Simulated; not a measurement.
**A free-standing layer: Pt (square monolayer)**

A guessed layer is relaxed in its plane on PAW files, symmetry kept. The start:

```xyz
1
Lattice="2.7200 0.0000 0.0000 0.0000 2.7200 0.0000 0.0000 0.0000 22.0000" Properties=species:S:1:pos:R:3 pbc="T T T"
Pt    0.0000    0.0000   11.0000
```

All numbers are PBE results (scalar-relativistic) from the program, with a Γ-centred 14×14×1 k mesh, Fermi–Dirac smearing of 0.02 eV, no spin polarisation. Methods: LAPW: all electrons, basis error target 1 meV/atom; PAW: frozen-core files, cutoff 420 eV.

The relaxation takes a 13×13×1 mesh and no images along the normal. Single points take 16 Å of vacuum and a dipole correction. Whether the layer is stable against distortions or other structures wasn't tested.

Spin–orbit coupling is left out, which matters for the heavy atoms.

Question: What geometry does it relax to?

Answer: a = 2.522 Å, flat, shortest distance 2.522 Å. LAPW, relaxing on from there, ends at a = 2.522 Å. The cell:
```
Pt
1.0
     2.52183    0.00000    0.00000
     0.00000    2.52183    0.00000
     0.00000    0.00000   16.00000
Pt
1
Direct
  0.00000 0.00000 0.50000
```

Question: What are its gap and its levels against the vacuum?

Answer: LAPW: no gap, work function 6.19 eV. PAW: no gap, work function 6.19 eV.

Question: How does its energy compare with the elements (Pt fcc)?

Answer: It lies at +1.337 eV/atom by LAPW and +1.337 eV/atom by PAW.

Question: Both vectors of the plane are scaled by 0.97, heights and fractions held. What does LAPW give?

Answer: The energy rises by 75.2 meV/atom, the mean stress in the plane is 7.0 N/m (positive in compression), and the sheet is: no gap, work function 6.04 eV. Read as harmonic, ΔE/(A·ε²) = C11 + C12 ≈ 210 N/m with the atoms clamped, a rough figure, since a strain of this size isn't harmonic.

Question: What changes if relativity is switched off, at the same positions?

Answer: LAPW then gives: no gap, work function 5.66 eV.

Question: Both vectors of the plane are scaled by 0.95, heights and fractions held. What does LAPW give?

Answer: The energy rises by 228.8 meV/atom, the mean stress in the plane is 13.5 N/m (positive in compression), and the sheet is: no gap, work function 5.92 eV. Read as harmonic, ΔE/(A·ε²) = C11 + C12 ≈ 230 N/m with the atoms clamped, a rough figure, since a strain of this size isn't harmonic.

Run times: 9 timed runs behind this needed 13 to 94 s of wall time each (median 78 s), on 2 threads of Intel Xeon at 2.5 GHz (Skylake/Cascade Lake). Launch command: `dft run input.yaml --threads 2 --pin off --max-ram 4096MiB --backend cpu --events-out ev --progress --plain --runs-dir out`. The hosts were shared with other jobs. The program was a development build.
